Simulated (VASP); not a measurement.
MoSe2: band structure with AM05+D4

Crystal: MoSe2.

```
Mo Se
1.0
     0.00000    3.11261    3.11261
     3.11261    0.00000    3.11261
     3.11261    3.11261    0.00000
Mo Se
1 2
Direct
  0.00000 0.00000 0.00000
  0.75000 0.75000 0.75000
  0.25000 0.25000 0.25000
```

The cell was built by a generator and needn't be a form met in nature.

```yaml
Program: VASP 6.6.1
Task: band structure
Functional: AM05
Dispersion: D4
Potentials_or_basis: VASP PAW PBE potentials, release 64 (Mo_sv, Se)
Cutoff: 520 eV
k_mesh: 5 × 5 × 5
Occupations: fermi-dirac, width 0.05 eV
Spin: spin-orbit coupling, no magnetisation
Further_INCAR_settings: ALGO = Normal; EDIFF = 1e-06; NBANDS = 39
```

```
Pressure                                              : -7.9 GPa
Valence electrons inside the program's atomic spheres : Mo 12.26; Se 3.81
Dispersion energy per atom                            : -0.278 eV
```

Wall time 8.4 min on 1 thread of Intel(R) Xeon(R) Platinum 8488C (Sapphire Rapids), on a shared host, peak memory 0.38 GiB.

Caveat: the PAW data sets were made with another functional, which shifts forces and pressure a little.
